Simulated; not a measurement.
A relaxation computed with an electronic-structure code, from input to last step.

```yaml
crystal:
  lattice:
    - [-4.36557154, 4.36557154, -4.36557154]
    - [4.36557154, 4.36557154, 4.36557154]
    - [4.36557154, -4.36557154, -4.36557154]
  atoms:
    - { symbol: Sc, position: [0.9989570813, 0.500496751, 0.5010314451] }
    - { symbol: Sc, position: [0.4993475215, 0.2529707955, 0.2514395139] }
    - { symbol: Sc, position: [0.2485004544, 0.4975326625, 0.2490188091] }
    - { symbol: Sc, position: [0.2424641027, 0.743575624, 0.9945661981] }
    - { symbol: Ti, position: [0.752978582, 0.5100230304, 0.7538755718] }
    - { symbol: Ti, position: [0.5034036486, 0.7530665483, 0.754940942] }
    - { symbol: Ti, position: [0.7521378467, 0.7490711154, 0.4998403633] }
    - { symbol: Ti, position: [0.0026494722, 0.0013394204, 0.9962086714] }
    - { symbol: Zr, position: [0.0028188584, 0.247808538, 0.7487584983] }
    - { symbol: Zr, position: [0.7482415947, 0.9989429852, 0.2489869143] }
    - { symbol: Zr, position: [0.7535264177, 0.2604687415, 0.0051349975] }
    - { symbol: Zr, position: [0.5001232392, 0.4974433523, 0.0023678157] }
    - { symbol: Ag, position: [0.2496586747, 0.9968208158, 0.7480237468] }
    - { symbol: Ag, position: [0.5025621787, 0.9978238266, 0.5030984704] }
    - { symbol: Ag, position: [0.2520892052, 0.2468296203, 0.4956915077] }
    - { symbol: Ag, position: [0.0031820671, 0.7516959404, 0.2493691965] }
  symmetry: { detect: false }
basis:
  ecutwfc: 420
kpoints:
  mp_grid: { grid: [2, 2, 2], shift: [0.5, 0.5, 0.5] }
hamiltonian:
  xc: pbe
scf:
  occupations: { method: gaussian, width: 0.1 }
  lower_state_search: "off"
output:
  forces: true
  stress: true
  eigenvalues: true
relax:
  adjacent_minimum: "off"
  f_tol: 0.04
  max_steps: 50
  cell: { stress_tol: 0.3 }
```

```bash
dft run input.yaml --threads 4 --pin off --max-ram 9216MiB --backend cpu --events-out ev --progress --plain --runs-dir out
```

Theory: DFT PBE, scalar-relativistic, plane waves, PAW.

Of 31 frames 10 are shown, positions in Å and forces in eV/Å; the SCF threshold varies from step to step. Steps run on the plane waves of an earlier cell, with a Pulay correction in the pressure. The basis is chosen afresh for the last frame, the zero of the energies, and can be on the way; energy and pressure step there, also at an unchanged geometry. Here that happened at step 29 (-5 meV/atom, 0.5 GPa); the frames before carry an error of that size. The mark taken_back stands on steps that the optimiser undid.

```xyz
16
Lattice="-4.3656 4.3656 -4.3656 4.3656 4.3656 4.3656 4.3656 -4.3656 -4.3656" Properties=species:S:1:pos:R:3:forces:R:3 pbc="T T T" step=1 free_energy_over_end_meV_per_atom=98.12 pressure_GPa=-1.94
Sc    0.0112    4.3587   -4.3634    0.3400    0.0570    0.0910
Sc    0.0221    2.1866   -2.1733    0.2720   -0.1380   -0.2150
Sc    2.1743    2.1698    0.0001    0.0200    0.1810   -0.2670
Sc    6.5295   -0.0372   -2.1542    0.1010    0.0050    0.0440
Ti    2.2305    2.2226   -4.3517    0.3930    0.2110    0.3490
Ti    4.3857    2.1895   -2.2058   -0.1330    0.5910   -1.0090
Ti    2.1687    4.3715   -2.1955    0.4570   -0.3320   -0.2870
Ti    4.3433   -4.3316   -4.3547   -0.0620   -0.6890    1.0550
Zr    4.3383   -2.1746   -2.1992   -0.0890   -0.7560    0.1810
Zr    2.1814    6.5405    0.0075   -0.6230    0.0310   -0.0770
Zr   -2.1301    4.4043   -2.1749   -0.6580   -0.0860    0.1140
Zr   -0.0014    4.3446   -0.0220   -0.1220    0.8130    0.0440
Ag    6.5273    2.1760   -0.0038   -0.1310   -0.1290   -0.0910
Ag    4.3584    4.3537   -0.0342    0.0820   -0.0770    0.0580
Ag    2.1410    0.0141   -2.1869   -0.0100    0.1510    0.0360
Ag    4.3563    2.2068    2.1791    0.1630    0.1670   -0.0250
16
Lattice="-4.3205 4.3543 -4.4627 4.3252 4.2333 4.3371 4.3147 -4.2286 -4.3313" Properties=species:S:1:pos:R:3:forces:R:3 pbc="T T T" step=4 free_energy_over_end_meV_per_atom=53.97 pressure_GPa=-0.09
Sc    0.0743    4.3996   -4.3707    0.0440    0.0530    0.0050
Sc    0.0659    2.1368   -2.3318    0.0460   -0.0540   -0.0110
Sc    2.1172    2.1527   -0.0824   -0.0440   -0.0030    0.0540
Sc    6.4419    0.0199   -2.1664   -0.0410    0.0120   -0.0390
Ti    2.2853    2.3128   -4.3727    0.0060   -0.0110   -0.0710
Ti    4.2793    2.2609   -2.3798   -0.0020   -0.0560   -0.0610
Ti    2.2596    4.2388   -2.3113    0.0180    0.0200    0.0780
Ti    4.2647   -4.2798   -4.1654   -0.0210    0.0490    0.0370
Zr    4.2370   -2.2326   -2.0835    0.0120    0.0260    0.0170
Zr    2.0821    6.4676   -0.1260   -0.0310    0.0310    0.0040
Zr   -2.2075    4.3249   -2.2317   -0.0580   -0.0400   -0.0180
Zr   -0.0774    4.4043   -0.1329    0.0110   -0.0120   -0.0050
Ag    6.4961    2.1182   -0.0509    0.0430   -0.0160    0.0150
Ag    4.3405    4.2046   -0.0306   -0.0030   -0.0090   -0.0510
Ag    2.1759    0.0718   -2.1869    0.0330    0.0090   -0.0090
Ag    4.3466    2.2202    2.1267   -0.0120    0.0020    0.0560
16
Lattice="-4.5511 4.1320 -4.4864 4.5527 4.0075 4.3602 4.5486 -4.0059 -4.3577" Properties=species:S:1:pos:R:3:forces:R:3 pbc="T T T" step=8 free_energy_over_end_meV_per_atom=42.73 pressure_GPa=-0.14
Sc    0.1913    4.3478   -4.2524   -0.0080    0.0130    0.0500
Sc    0.1895    1.8636   -2.4802    0.0060   -0.0360   -0.0560
Sc    2.1509    1.8904    0.0224   -0.0890   -0.0070    0.0340
Sc    6.7004    0.1833   -2.2634   -0.0770    0.0130   -0.0630
Ti    2.3664    2.2560   -4.5656   -0.0230   -0.0050    0.0710
Ti    4.3963    2.0706   -2.4784    0.0020   -0.0470   -0.0200
Ti    2.3600    3.9512   -2.1690    0.0190    0.0120   -0.0530
Ti    4.3891   -3.9963   -4.1256    0.0440    0.0140    0.0120
Zr    4.5405   -2.0767   -1.9557    0.0450   -0.0280    0.0260
Zr    2.1922    6.2985   -0.2083    0.0010    0.0470    0.0010
Zr   -2.3586    3.9138   -2.1616    0.0030   -0.0310    0.0020
Zr   -0.0064    4.1567   -0.2918    0.0390    0.0000   -0.0150
Ag    6.9704    1.9583    0.0569   -0.0090    0.0660    0.0640
Ag    4.4920    3.7861   -0.1395    0.0200    0.0530   -0.0120
Ag    2.4140    0.1112   -2.3040    0.0090   -0.0200   -0.0610
Ag    4.4977    2.2967    2.2507    0.0180   -0.0440    0.0200
16
Lattice="-4.7126 3.8520 -4.6886 4.7169 3.7087 4.5410 4.7140 -3.7044 -4.5423" Properties=species:S:1:pos:R:3:forces:R:3 pbc="T T T" step=11 free_energy_over_end_meV_per_atom=40.80 pressure_GPa=-0.69 taken_back
Sc    0.2010    4.1165   -4.4520   -0.0620    0.0880   -0.0050
Sc    0.1931    1.6862   -2.5847   -0.0680   -0.0660    0.0120
Sc    2.2021    1.7446   -0.0175    0.0950    0.0240   -0.0620
Sc    6.9275    0.1831   -2.3404    0.0760   -0.0120    0.0700
Ti    2.4044    2.1046   -4.7102    0.0620   -0.0520    0.1360
Ti    4.5667    1.9047   -2.5904   -0.0140   -0.0160   -0.1270
Ti    2.4148    3.6905   -2.3216    0.0280    0.0230   -0.1240
Ti    4.5711   -3.6999   -4.2887   -0.0140    0.0250    0.1110
Zr    4.6998   -1.9283   -2.0304    0.0130    0.0650    0.0280
Zr    2.3280    5.8621   -0.2422   -0.0250    0.0970    0.1390
Zr   -2.4037    3.6377   -2.2579   -0.0310   -0.1090   -0.1390
Zr   -0.0127    3.8800   -0.3245    0.0000   -0.0510   -0.0330
Ag    7.2501    1.8076    0.0667   -0.0290    0.0130   -0.0400
Ag    4.6423    3.4845   -0.1820    0.0100   -0.0280   -0.0410
Ag    2.5165    0.1237   -2.4271   -0.0280   -0.0090    0.0210
Ag    4.6546    2.1717    2.3697   -0.0110    0.0080    0.0560
16
Lattice="-4.8147 3.6260 -4.7737 4.8173 3.5161 4.6611 4.8235 -3.5134 -4.6698" Properties=species:S:1:pos:R:3:forces:R:3 pbc="T T T" step=14 free_energy_over_end_meV_per_atom=37.18 pressure_GPa=0.16
Sc    0.1611    3.9254   -4.5629    0.0140   -0.1360    0.0570
Sc    0.1433    1.5489   -2.6042   -0.0100    0.1380   -0.0370
Sc    2.2899    1.7062   -0.1337    0.0260    0.1310    0.0820
Sc    7.1198    0.1004   -2.2842   -0.0040   -0.1480   -0.0800
Ti    2.4505    1.9251   -4.6697    0.0210   -0.1730    0.0140
Ti    4.7364    1.7524   -2.6606   -0.0850    0.1210   -0.0190
Ti    2.4509    3.5298   -2.4899    0.0110    0.1880   -0.0120
Ti    4.7552   -3.4811   -4.3821   -0.0890   -0.1020   -0.0140
Zr    4.7596   -1.7982   -2.0789    0.0400   -0.0030    0.0510
Zr    2.4013    5.4825   -0.1556   -0.0180   -0.0810    0.0320
Zr   -2.4468    3.4867   -2.3529   -0.0240    0.0780   -0.0750
Zr   -0.0602    3.6447   -0.3229    0.0730    0.0020   -0.0390
Ag    7.3882    1.7201    0.0253   -0.0140    0.0120    0.0450
Ag    4.7692    3.2705   -0.2000    0.0370    0.0900    0.0300
Ag    2.5318    0.0870   -2.4592    0.0010   -0.0330   -0.0170
Ag    4.7694    2.0772    2.4629    0.0210   -0.0840   -0.0160
16
Lattice="-4.8602 3.4035 -5.0357 4.8490 3.2685 4.9119 4.8857 -3.2798 -4.9375" Properties=species:S:1:pos:R:3:forces:R:3 pbc="T T T" step=18 free_energy_over_end_meV_per_atom=28.62 pressure_GPa=0.76 taken_back
Sc    0.1485    3.5750   -4.9291   -0.0070   -0.1410    0.1160
Sc    0.1054    1.5619   -2.6448    0.0180    0.1440   -0.1380
Sc    2.3703    1.7616   -0.2919   -0.1350   -0.0620    0.0430
Sc    7.2057   -0.0861   -2.3324   -0.1670    0.1240   -0.0450
Ti    2.4262    1.6133   -4.7481    0.0380    0.0550   -0.1160
Ti    4.7558    1.7906   -2.6943   -0.1160   -0.0840   -0.2080
Ti    2.4158    3.5080   -2.8544   -0.0520   -0.0540    0.0920
Ti    4.8265   -3.3728   -4.7331   -0.0690    0.1830    0.2370
Zr    4.7642   -1.8317   -2.2042    0.1650    0.2730   -0.1110
Zr    2.4309    4.9430   -0.0409    0.0500    0.2630   -0.0180
Zr   -2.4576    3.4371   -2.6404   -0.0140   -0.2660   -0.0440
Zr   -0.0701    3.5394   -0.2557    0.1420   -0.4050    0.0830
Ag    7.4439    1.6560   -0.1288    0.0720    0.0580    0.0420
Ag    4.9270    3.1273   -0.0983    0.0280    0.0810    0.1440
Ag    2.5220    0.0013   -2.4927    0.0660   -0.0130   -0.0800
Ag    4.8694    1.8337    2.5011   -0.0190   -0.1550    0.0040
16
Lattice="-4.8890 3.3941 -4.9727 4.8782 3.2825 4.8719 4.9532 -3.2933 -4.9360" Properties=species:S:1:pos:R:3:forces:R:3 pbc="T T T" step=21 free_energy_over_end_meV_per_atom=16.65 pressure_GPa=0.18
Sc    0.2175    3.5711   -4.8759    0.0350    0.1210    0.0140
Sc    0.1295    1.5771   -2.6388   -0.0310    0.0330    0.0840
Sc    2.4341    1.7201   -0.3266   -0.0060   -0.0160   -0.0340
Sc    7.2419   -0.0279   -2.4237   -0.0780    0.0480   -0.0590
Ti    2.5146    1.6123   -4.7792    0.0150    0.0340   -0.1210
Ti    4.7004    1.7985   -2.6624   -0.0900   -0.0780   -0.0310
Ti    2.4351    3.5259   -2.8486   -0.0710   -0.0180    0.0580
Ti    4.8963   -3.3536   -4.6902    0.0130    0.0740   -0.0450
Zr    4.8180   -1.8038   -2.1781    0.0020    0.0590    0.0060
Zr    2.5059    4.9919   -0.1015    0.1060    0.0430   -0.1690
Zr   -2.5238    3.4027   -2.6437   -0.0680   -0.0050    0.0650
Zr    0.0493    3.4504   -0.0806    0.0330   -0.2160    0.1970
Ag    7.5527    1.6806   -0.1924    0.0580    0.0760   -0.0470
Ag    4.9912    3.1241   -0.0427    0.1130    0.0120    0.0420
Ag    2.5049   -0.0402   -2.5647   -0.0330   -0.0540   -0.0730
Ag    4.8165    1.7797    2.5537    0.0030   -0.1120    0.1130
16
Lattice="-4.9316 3.3431 -5.0019 4.9035 3.2135 4.9004 5.0287 -3.2416 -4.9976" Properties=species:S:1:pos:R:3:forces:R:3 pbc="T T T" step=24 free_energy_over_end_meV_per_atom=7.04 pressure_GPa=0.01
Sc    0.2994    3.5738   -4.9049    0.0160    0.1020    0.0150
Sc    0.1138    1.6430   -2.6047   -0.0310   -0.0280    0.1100
Sc    2.5201    1.6468   -0.4045   -0.0220   -0.0170   -0.0290
Sc    7.3251   -0.0238   -2.5479    0.0280    0.0320    0.0580
Ti    2.5894    1.5827   -4.8934    0.0280    0.0530   -0.0720
Ti    4.6123    1.7158   -2.6694    0.0890    0.0560   -0.0530
Ti    2.4492    3.5126   -2.9402   -0.0250   -0.0380    0.0120
Ti    4.9895   -3.2833   -4.7230   -0.0770    0.0210   -0.1230
Zr    4.8468   -1.7443   -2.1634   -0.0410    0.0270    0.0620
Zr    2.6042    4.8841   -0.1945    0.0770    0.0300   -0.1640
Zr   -2.6520    3.3452   -2.7015   -0.0140   -0.0900    0.0800
Zr    0.1277    3.2757    0.1340   -0.0630   -0.1100    0.0140
Ag    7.6904    1.6737   -0.3357   -0.0260   -0.0190    0.0490
Ag    5.1119    3.1010    0.0364    0.0240    0.0050    0.0070
Ag    2.4126   -0.1028   -2.7155   -0.0420   -0.0150   -0.0130
Ag    4.7779    1.6435    2.6917    0.0800   -0.0080    0.0480
16
Lattice="-4.9690 3.3259 -5.0232 4.9454 3.2042 4.9250 5.0186 -3.2278 -4.9747" Properties=species:S:1:pos:R:3:forces:R:3 pbc="T T T" step=28 free_energy_over_end_meV_per_atom=5.75 pressure_GPa=-0.01
Sc    0.2803    3.5802   -4.8785    0.0060    0.0050    0.0020
Sc    0.0936    1.6323   -2.5656   -0.0030   -0.0020   -0.0020
Sc    2.5332    1.6222   -0.4124    0.0040    0.0020   -0.0010
Sc    7.3514   -0.0240   -2.5177   -0.0050    0.0040   -0.0040
Ti    2.5919    1.5896   -4.9030   -0.0060   -0.0030   -0.0010
Ti    4.6259    1.7196   -2.6596   -0.0010   -0.0020    0.0060
Ti    2.4443    3.4933   -2.9266   -0.0050    0.0020   -0.0040
Ti    4.9694   -3.2513   -4.7174   -0.0010   -0.0010   -0.0050
Zr    4.8423   -1.7140   -2.1318   -0.0080    0.0050    0.0110
Zr    2.6246    4.8619   -0.2052    0.0050   -0.0080   -0.0010
Zr   -2.6909    3.3173   -2.7148    0.0090    0.0010    0.0010
Zr    0.1333    3.2206    0.1625    0.0090   -0.0020    0.0010
Ag    7.7037    1.6708   -0.3027   -0.0040    0.0000    0.0040
Ag    5.1332    3.1105    0.0744    0.0010    0.0020   -0.0040
Ag    2.3897   -0.1025   -2.7339    0.0000    0.0000   -0.0010
Ag    4.8268    1.6239    2.7517   -0.0010   -0.0020   -0.0030
16
Lattice="-5.0073 3.2996 -5.0668 4.9828 3.1755 4.9671 5.0529 -3.1999 -5.0128" Properties=species:S:1:pos:R:3:forces:R:3 pbc="T T T" step=31 free_energy_over_end_meV_per_atom=0.00 pressure_GPa=-0.03
Sc    0.2898    3.5547   -4.9145   -0.0080    0.0000   -0.0030
Sc    0.0890    1.6304   -2.5731    0.0050   -0.0290    0.0200
Sc    2.5593    1.6042   -0.4282   -0.0010   -0.0300    0.0000
Sc    7.4014   -0.0254   -2.5408   -0.0050    0.0130   -0.0080
Ti    2.6189    1.5713   -4.9478    0.0110   -0.0190    0.0140
Ti    4.6484    1.7040   -2.6723    0.0020    0.0070   -0.0050
Ti    2.4608    3.4707   -2.9651    0.0020   -0.0030   -0.0170
Ti    5.0055   -3.2246   -4.7464   -0.0080    0.0100    0.0080
Zr    4.8662   -1.6943   -2.1419    0.0060    0.0100    0.0010
Zr    2.6480    4.8122   -0.2173    0.0050    0.0010    0.0290
Zr   -2.7221    3.2896   -2.7503   -0.0170    0.0040    0.0080
Zr    0.1414    3.1800    0.1887    0.0070    0.0070   -0.0390
Ag    7.7624    1.6614   -0.3152   -0.0110   -0.0080    0.0160
Ag    5.1766    3.1012    0.0887    0.0010    0.0040   -0.0040
Ag    2.3911   -0.1029   -2.7673   -0.0010    0.0220   -0.0190
Ag    4.8595    1.5974    2.7904    0.0130    0.0110    0.0000
```

Time: 82 s on 4 threads of AMD EPYC 9R45 96-Core Processor (Zen 5) (shared host), peak memory 1.3 GiB.

The k mesh is coarse.